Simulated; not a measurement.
## The perfect (8,0) C nanotube

Aim: is the (8,0) C nanotube a metal or a semiconductor?

Calculated with an electronic-structure code; DFT PBE, plane waves, PAW; relaxation of a wire's period, in the first sound run; inputs show where later runs differ.

Most raw output is cut from this account.

## (1) The structure

The cell holds 32 atoms: 32 C. Cell: a = 13.063 Å, b = 13.063 Å, c = 4.260 Å, α = 90.0°, β = 90.0°, γ = 90.0°. Vacuum lies along a and b. The structure's axis is c.

## (2) Relaxation of atoms and period

Band widths follow the bond lengths, so the wire is relaxed first. The atoms and the third cell vector are free; the box across stays fixed as vacuum. A Fermi-Dirac smearing is set since the result may be a metal. The pressure printed is a third of the stress's trace over the whole box, vacuum included; only the stress along the axis is relaxed.

input.yaml

```yaml
crystal:
  lattice:
    - [13.063, 0.0, 0.0]
    - [0.0, 13.063, 0.0]
    - [0.0, 0.0, 4.26]
  atoms:
    - { symbol: C, position: [0.260277119, 0.500003684, 0.0] }
    - { symbol: C, position: [0.330491404, 0.669515964, 0.0] }
    - { symbol: C, position: [0.330491404, 0.330491404, 0.0] }
    - { symbol: C, position: [0.500003684, 0.73973025, 0.0] }
    - { symbol: C, position: [0.500003684, 0.260277119, 0.0] }
    - { symbol: C, position: [0.669515964, 0.669515964, 0.0] }
    - { symbol: C, position: [0.669515964, 0.330491404, 0.0] }
    - { symbol: C, position: [0.73973025, 0.500003684, 0.0] }
[... 20 atom lines left out ...]
    - { symbol: C, position: [0.591743069, 0.721482151, 0.833333333] }
    - { symbol: C, position: [0.591743069, 0.278525217, 0.833333333] }
    - { symbol: C, position: [0.721482151, 0.591743069, 0.833333333] }
    - { symbol: C, position: [0.721482151, 0.408264299, 0.833333333] }
kpoints:
  mp_grid: { grid: [1, 1, 19] }
scf:
  occupations: { method: fermi_dirac, width: 0.05 }
hamiltonian:
  xc: pbe
relax:
  cell: { fix: [a, b, alpha, beta, gamma] }
  max_steps: 45
  f_tol: 0.03
```

The run is started by

```sh
> dft run input.yaml --threads 4 --pin off --max-ram 16384MiB --backend cpu --events-out ev --progress --plain --runs-dir out
```

The job ended after 62 s (4 threads of Arm Neoverse V1, shared host; peak memory 2.1 GiB).

The steps of the relaxation:

| step | energy less that of the first step (eV) | largest force component (eV/Å) | pressure (GPa) | volume (Å³) |
| --- | --- | --- | --- | --- |
| 1 | 0.0000 | 0.4821 | 2.98 | 726.93 |
| 2 | -0.2654 | 0.3169 | 0.96 | 727.18 |
| 3 | -0.3028 | 0.1095 | 0.01 | 728.04 |
| 4 | -0.3045 | 0.0043 | -0.01 | 728.10 |
| 5* | -0.3058 | 0.0044 | 0.00 | 728.10 |

Relaxation steps marked * repeat the geometry before them on a plane-wave basis chosen anew for their cell, so energy and pressure can jump there.

The run keeps the 16 symmetry operations that it works with, so distortions that break them were not tested.

| cell as run | before | after | change |
| --- | --- | --- | --- |
| c (Å) | 4.260 | 4.267 | +0.2 % |

The atoms that moved most (Å, along periodic axes as changes of fractional coordinates times the final cell, across vacuum about the mean position):

| atom | dx | dy | dz | length |
| --- | --- | --- | --- | --- |
| C23 | 0.049 | 0.020 | 0.003 | 0.054 |
| C21 | 0.020 | 0.049 | 0.003 | 0.054 |
| C29 | 0.020 | 0.049 | -0.003 | 0.054 |
| C31 | 0.049 | 0.020 | -0.003 | 0.054 |
| C19 | -0.020 | 0.049 | 0.003 | 0.054 |
| C24 | 0.049 | -0.020 | 0.003 | 0.054 |
| C27 | -0.020 | 0.049 | -0.003 | 0.054 |
| C32 | 0.049 | -0.020 | -0.003 | 0.054 |

The relaxed structure:

```cif
data_structure
_symmetry_space_group_name_H-M 'P 1'
_symmetry_Int_Tables_number 1
_cell_length_a 13.0630
_cell_length_b 13.0630
_cell_length_c 4.2668
_cell_angle_alpha 90.000
_cell_angle_beta 90.000
_cell_angle_gamma 90.000
_cell_volume 728.10
loop_
_atom_site_label
_atom_site_type_symbol
_atom_site_fract_x
_atom_site_fract_y
_atom_site_fract_z
_atom_site_occupancy
C1 C 0.25618 0.50000 0.00062 1
C2 C 0.32759 0.67241 0.00063 1
C3 C 0.32759 0.32759 0.00063 1
C4 C 0.50000 0.74382 0.00062 1
C5 C 0.50000 0.25618 0.00062 1
C6 C 0.67241 0.67241 0.00063 1
C7 C 0.67241 0.32759 0.00063 1
C8 C 0.74382 0.50000 0.00062 1
C9 C 0.25618 0.50000 0.33271 1
C10 C 0.32759 0.67241 0.33270 1
C11 C 0.32759 0.32759 0.33270 1
C12 C 0.50000 0.74382 0.33271 1
C13 C 0.50000 0.25618 0.33271 1
C14 C 0.67241 0.67241 0.33270 1
C15 C 0.67241 0.32759 0.33270 1
C16 C 0.74382 0.50000 0.33271 1
C17 C 0.27473 0.59331 0.50063 1
C18 C 0.27473 0.40669 0.50063 1
C19 C 0.40669 0.72527 0.50063 1
C20 C 0.40669 0.27473 0.50063 1
C21 C 0.59331 0.72527 0.50063 1
C22 C 0.59331 0.27473 0.50063 1
C23 C 0.72527 0.59331 0.50063 1
C24 C 0.72527 0.40669 0.50063 1
C25 C 0.27473 0.59331 0.83271 1
C26 C 0.27473 0.40669 0.83271 1
C27 C 0.40669 0.72527 0.83271 1
C28 C 0.40669 0.27473 0.83271 1
C29 C 0.59331 0.72527 0.83271 1
C30 C 0.59331 0.27473 0.83271 1
C31 C 0.72527 0.59331 0.83271 1
C32 C 0.72527 0.40669 0.83271 1
```

This step gave:

```
energy at zero smearing    : -8023.7767 eV
cell length along the wire : 4.267 Å
```

The cell's length comes to 4.267 Å with spin left out.

## (3) The wire at its relaxed period

This step: DFT PBE, plane waves, PAW; bands of a perfect wire.

At the relaxed period the bands are computed along the axis; those that cross an energy going forward count the channels that a perfect wire would open there.

input.yaml

```yaml
crystal:
  lattice:
    - [13.063, 0.0, 0.0]
    - [0.0, 13.063, 0.0]
    - [0.0, 0.0, 4.2668147458]
  atoms:
    - { symbol: C, position: [0.256180099, 0.5, 0.000624701] }
    - { symbol: C, position: [0.327589233, 0.672410767, 0.000629911] }
    - { symbol: C, position: [0.327589233, 0.327589233, 0.000629911] }
    - { symbol: C, position: [0.5, 0.743819901, 0.000624701] }
    - { symbol: C, position: [0.5, 0.256180099, 0.000624701] }
    - { symbol: C, position: [0.672410767, 0.672410767, 0.000629911] }
    - { symbol: C, position: [0.672410767, 0.327589233, 0.000629911] }
    - { symbol: C, position: [0.743819901, 0.5, 0.000624701] }
[... 20 atom lines left out ...]
    - { symbol: C, position: [0.593308513, 0.725265424, 0.832707814] }
    - { symbol: C, position: [0.593308513, 0.274734576, 0.832707814] }
    - { symbol: C, position: [0.725265424, 0.593308513, 0.832707814] }
    - { symbol: C, position: [0.725265424, 0.406691487, 0.832707814] }
kpoints:
  mp_grid: { grid: [1, 1, 19] }
  band_path: { path: ["Γ", Z], npoints: 90 }
scf:
  occupations: { method: fermi_dirac, width: 0.05 }
hamiltonian:
  xc: pbe
output:
  dos: { e_range: [-5, 4] }
  write_potential: true
  write_density: true
  volumetric_format: npy
```

Run time: 96 s. Hardware: 4 threads; peak memory 3.6 GiB.

This step gave:

* energy at zero smearing: -8023.7768 eV
* band gap: 0.5833 eV

Electronic bands along the path, in eV, zero at the Fermi level; v1 is the highest filled band, c1 the lowest empty one:

| point | v4 | v3 | v2 | v1 | c1 | c2 | c3 | c4 |
| --- | --- | --- | --- | --- | --- | --- | --- | --- |
| Γ | -0.75 | -0.75 | -0.31 | -0.31 | 0.27 | 0.66 | 0.66 | 0.78 |
| halfway | -2.09 | -2.08 | -1.39 | -1.39 | 1.84 | 1.84 | 1.99 | 2.44 |
| Z | -2.86 | -2.86 | -1.88 | -1.88 | 2.08 | 2.10 | 3.21 | 3.21 |

The gap is 0.583 eV, with spin left out.

The path shows a direct gap of 0.58 eV (valence top at Γ, conduction bottom at Γ).

## (4) Strain along the wire, period over the relaxed period 0.96, k-mesh 1×1×15

This step: DFT PBE, plane waves, PAW; relaxation at a fixed period.

The period is set to 0.96 times the relaxed one and the atoms relax within it: strain changes bond lengths and angles, which shifts the bands against each other. Against the first PBE run of this kind, the mesh along the wire has 15 points against 19.

The cell differs from the one that the last finished run ended in (c 4.267 → 4.096 Å).

Changes to input.yaml since step 3:

```diff
@@ -4,3 +4,3 @@
     - [0.0, 13.063, 0.0]
-    - [0.0, 0.0, 4.2668147458]
+    - [0.0, 0.0, 4.096142156]
   atoms:
@@ -39,3 +39,3 @@
 kpoints:
-  mp_grid: { grid: [1, 1, 19] }
+  mp_grid: { grid: [1, 1, 15] }
   band_path: { path: ["Γ", Z], npoints: 90 }
@@ -45,6 +45,6 @@
   xc: pbe
+relax:
+  max_steps: 40
+  f_tol: 0.02
 output:
-  dos: { e_range: [-5, 4] }
-  write_potential: true
-  write_density: true
-  volumetric_format: npy
+  stress: true
```

Wall time 1.7 min (4 threads); peak memory 3.5 GiB; 6.8 min of CPU time.

Step by step:

| step | energy less that of the first step (eV) | largest force component (eV/Å) |
| --- | --- | --- |
| 1 | 0.0000 | 0.8859 |
| 2 | -0.1390 | 0.4058 |
| 3 | -0.1641 | 0.0150 |
| 4 | -0.1641 | 0.0147 |

The run keeps the 16 symmetry operations that it works with, so distortions that break them were not tested.

The atoms that moved most (Å):

| atom | dx | dy | dz | length |
| --- | --- | --- | --- | --- |
| C3 | -0.019 | -0.019 | -0.008 | 0.028 |
| C7 | 0.019 | -0.019 | -0.008 | 0.028 |
| C2 | -0.019 | 0.019 | -0.008 | 0.028 |
| C6 | 0.019 | 0.019 | -0.008 | 0.028 |
| C11 | -0.019 | -0.019 | 0.008 | 0.028 |
| C15 | 0.019 | -0.019 | 0.008 | 0.028 |
| C10 | -0.019 | 0.019 | 0.008 | 0.028 |
| C14 | 0.019 | 0.019 | 0.008 | 0.028 |

The relaxed structure:

```xyz
32
Lattice="13.0630 0.0000 0.0000 0.0000 13.0630 0.0000 0.0000 0.0000 4.0961" Properties=species:S:1:pos:R:3
C     3.3196    6.5315   -0.0053
C     4.2602    8.8028   -0.0053
C     4.2602    4.2602   -0.0053
C     6.5315    9.7434   -0.0053
C     6.5315    3.3196   -0.0053
C     8.8028    8.8028   -0.0053
C     8.8028    4.2602   -0.0053
C     9.7434    6.5315   -0.0053
C     3.3196    6.5315    1.3707
C     4.2602    8.8028    1.3706
C     4.2602    4.2602    1.3706
C     6.5315    9.7434    1.3707
C     6.5315    3.3196    1.3707
C     8.8028    8.8028    1.3706
C     8.8028    4.2602    1.3706
C     9.7434    6.5315    1.3707
C     3.5639    7.7607    2.0428
C     3.5639    5.3023    2.0428
C     5.3023    9.4991    2.0428
C     5.3023    3.5639    2.0428
C     7.7607    9.4991    2.0428
C     7.7607    3.5639    2.0428
C     9.4991    7.7607    2.0428
C     9.4991    5.3023    2.0428
C     3.5639    7.7607    3.4187
C     3.5639    5.3023    3.4187
C     5.3023    9.4991    3.4187
C     5.3023    3.5639    3.4187
C     7.7607    9.4991    3.4187
C     7.7607    3.5639    3.4187
C     9.4991    7.7607    3.4187
C     9.4991    5.3023    3.4187
```

This step gave:

```
energy at zero smearing : -8022.2783 eV
band gap                : 0.6847 eV
```

The electronic bands at the labelled points (eV, zero at the Fermi level; v1 is the highest filled band, c1 the lowest empty one):

| point | v4 | v3 | v2 | v1 | c1 | c2 | c3 | c4 |
| --- | --- | --- | --- | --- | --- | --- | --- | --- |
| Γ | -0.47 | -0.47 | -0.36 | -0.36 | 0.32 | 0.71 | 0.71 | 0.75 |
| halfway | -2.27 | -2.26 | -1.42 | -1.42 | 1.97 | 1.97 | 2.09 | 2.58 |
| Z | -2.94 | -2.94 | -2.01 | -2.01 | 2.17 | 2.19 | 3.30 | 3.30 |

The gap is 0.685 eV, against 0.583 eV under PBE at the relaxed period.

## (5) At a strained period, period over the relaxed period 0.98, k-mesh 1×1×15

The period is set to 0.98 times the relaxed one and the atoms relax within it: strain changes bond lengths and angles, which shifts the bands against each other. Against the first PBE run of this kind, the mesh along the wire has 15 points against 19.

The cell differs from the one that the last finished run ended in (c 4.096 → 4.181 Å).

Changes to input.yaml since step 4:

```diff
@@ -4,3 +4,3 @@
     - [0.0, 13.063, 0.0]
-    - [0.0, 0.0, 4.096142156]
+    - [0.0, 0.0, 4.1814784509]
   atoms:
```

It took 1.8 min on 4 threads; peak memory 3.6 GiB.

The steps of the relaxation:

| step | energy less that of the first step (eV) | largest force component (eV/Å) |
| --- | --- | --- |
| 1 | 0.0000 | 0.3654 |
| 2 | -0.0283 | 0.1693 |
| 3 | -0.0330 | 0.0021 |
| 4 | -0.0330 | 0.0023 |

Forces are held to the 16 operations that the run works with; a distortion that breaks them can't arise in this run.

The atoms that moved most (Å):

| atom | dx | dy | dz | length |
| --- | --- | --- | --- | --- |
| C32 | 0.012 | -0.005 | 0.004 | 0.013 |
| C27 | -0.005 | 0.012 | 0.004 | 0.013 |
| C31 | 0.012 | 0.005 | 0.004 | 0.013 |
| C29 | 0.005 | 0.012 | 0.004 | 0.013 |
| C26 | -0.012 | -0.005 | 0.004 | 0.013 |
| C28 | -0.005 | -0.012 | 0.004 | 0.013 |
| C25 | -0.012 | 0.005 | 0.004 | 0.013 |
| C30 | 0.005 | -0.012 | 0.004 | 0.013 |

Final coordinates:

```cif
data_structure
_symmetry_space_group_name_H-M 'P 1'
_symmetry_Int_Tables_number 1
_cell_length_a 13.0630
_cell_length_b 13.0630
_cell_length_c 4.1815
_cell_angle_alpha 90.000
_cell_angle_beta 90.000
_cell_angle_gamma 90.000
_cell_volume 713.54
loop_
_atom_site_label
_atom_site_type_symbol
_atom_site_fract_x
_atom_site_fract_y
_atom_site_fract_z
_atom_site_occupancy
C1 C 0.25519 0.50000 0.99979 1
C2 C 0.32689 0.67311 0.99979 1
C3 C 0.32689 0.32689 0.99979 1
C4 C 0.50000 0.74481 0.99979 1
C5 C 0.50000 0.25519 0.99979 1
C6 C 0.67311 0.67311 0.99979 1
C7 C 0.67311 0.32689 0.99979 1
C8 C 0.74481 0.50000 0.99979 1
C9 C 0.25519 0.50000 0.33355 1
C10 C 0.32689 0.67311 0.33354 1
C11 C 0.32689 0.32689 0.33354 1
C12 C 0.50000 0.74481 0.33355 1
C13 C 0.50000 0.25519 0.33355 1
C14 C 0.67311 0.67311 0.33354 1
C15 C 0.67311 0.32689 0.33354 1
C16 C 0.74481 0.50000 0.33355 1
C17 C 0.27382 0.59369 0.49979 1
C18 C 0.27382 0.40631 0.49979 1
C19 C 0.40631 0.72618 0.49979 1
C20 C 0.40631 0.27382 0.49979 1
C21 C 0.59369 0.72618 0.49979 1
C22 C 0.59369 0.27382 0.49979 1
C23 C 0.72618 0.59369 0.49979 1
C24 C 0.72618 0.40631 0.49979 1
C25 C 0.27382 0.59369 0.83355 1
C26 C 0.27382 0.40631 0.83355 1
C27 C 0.40631 0.72618 0.83355 1
C28 C 0.40631 0.27382 0.83355 1
C29 C 0.59369 0.72618 0.83355 1
C30 C 0.59369 0.27382 0.83355 1
C31 C 0.72618 0.59369 0.83355 1
C32 C 0.72618 0.40631 0.83355 1
```

Electronic bands along the path, in eV, zero at the Fermi level; v1 is the highest filled band, c1 the lowest empty one:

| point | v4 | v3 | v2 | v1 | c1 | c2 | c3 | c4 |
| --- | --- | --- | --- | --- | --- | --- | --- | --- |
| Γ | -0.54 | -0.53 | -0.37 | -0.37 | 0.32 | 0.71 | 0.71 | 0.79 |
| halfway | -2.15 | -2.15 | -1.38 | -1.38 | 1.93 | 1.93 | 2.08 | 2.54 |
| Z | -2.88 | -2.88 | -1.92 | -1.92 | 2.16 | 2.17 | 3.29 | 3.29 |

The gap is 0.688 eV, against 0.583 eV under PBE at the relaxed period.

## (6) Strain along the wire, period over the relaxed period 1.02, k-mesh 1×1×14

The period is set to 1.02 times the relaxed one and the atoms relax within it: strain changes bond lengths and angles, which shifts the bands against each other. Against the first PBE run of this kind, the mesh along the wire has 14 points against 19.

The cell differs from the one that the last finished run ended in (c 4.181 → 4.352 Å).

Changes to input.yaml since step 5:

```diff
@@ -4,3 +4,3 @@
     - [0.0, 13.063, 0.0]
-    - [0.0, 0.0, 4.1814784509]
+    - [0.0, 0.0, 4.3521510407]
   atoms:
@@ -39,3 +39,3 @@
 kpoints:
-  mp_grid: { grid: [1, 1, 15] }
+  mp_grid: { grid: [1, 1, 14] }
   band_path: { path: ["Γ", Z], npoints: 90 }
```

Wall time 1.9 min (4 threads); peak memory 3.7 GiB.

Step by step:

| step | energy less that of the first step (eV) | largest force component (eV/Å) |
| --- | --- | --- |
| 1 | 0.0000 | 0.2152 |
| 2 | -0.0170 | 0.0965 |
| 3 | -0.0188 | 0.0182 |
| 4 | -0.0188 | 0.0182 |

The run keeps the 16 symmetry operations that it works with, so distortions that break them were not tested.

The atoms that moved most (Å):

| atom | dx | dy | dz | length |
| --- | --- | --- | --- | --- |
| C14 | -0.008 | -0.008 | -0.002 | 0.012 |
| C15 | -0.008 | 0.008 | -0.002 | 0.012 |
| C10 | 0.008 | -0.008 | -0.002 | 0.012 |
| C11 | 0.008 | 0.008 | -0.002 | 0.012 |
| C6 | -0.008 | -0.008 | 0.002 | 0.012 |
| C2 | 0.008 | -0.008 | 0.002 | 0.012 |
| C7 | -0.008 | 0.008 | 0.002 | 0.012 |
| C3 | 0.008 | 0.008 | 0.002 | 0.012 |

Final coordinates:

```xyz
32
Lattice="13.0630 0.0000 0.0000 0.0000 13.0630 0.0000 0.0000 0.0000 4.3522" Properties=species:S:1:pos:R:3
C     3.3582    6.5315    0.0051
C     4.2876    8.7754    0.0051
C     4.2876    4.2876    0.0051
C     6.5315    9.7048    0.0051
C     6.5315    3.3582    0.0051
C     8.7754    8.7754    0.0051
C     8.7754    4.2876    0.0051
C     9.7048    6.5315    0.0051
C     3.3582    6.5315    1.4456
C     4.2876    8.7754    1.4456
C     4.2876    4.2876    1.4456
C     6.5315    9.7048    1.4456
C     6.5315    3.3582    1.4456
C     8.7754    8.7754    1.4456
C     8.7754    4.2876    1.4456
C     9.7048    6.5315    1.4456
C     3.5997    7.7459    2.1812
C     3.5997    5.3171    2.1812
C     5.3171    9.4633    2.1812
C     5.3171    3.5997    2.1812
C     7.7459    9.4633    2.1812
C     7.7459    3.5997    2.1812
C     9.4633    7.7459    2.1812
C     9.4633    5.3171    2.1812
C     3.5997    7.7459    3.6217
C     3.5997    5.3171    3.6217
C     5.3171    9.4633    3.6217
C     5.3171    3.5997    3.6217
C     7.7459    9.4633    3.6217
C     7.7459    3.5997    3.6217
C     9.4633    7.7459    3.6217
C     9.4633    5.3171    3.6217
```

The gap is 0.481 eV, against 0.583 eV under PBE at the relaxed period.

(Part 1 of 2 ends here.)

[Logs are printed without paths, hosts, clocks, repeated set-up lines and the standing remarks that a program may print on its own settings, such as how far it seeks lower states.]

[Hosts, paths, dates, database ids (printed as entryN), source tags and the programs' standing remarks are cut or masked in the printed files.]
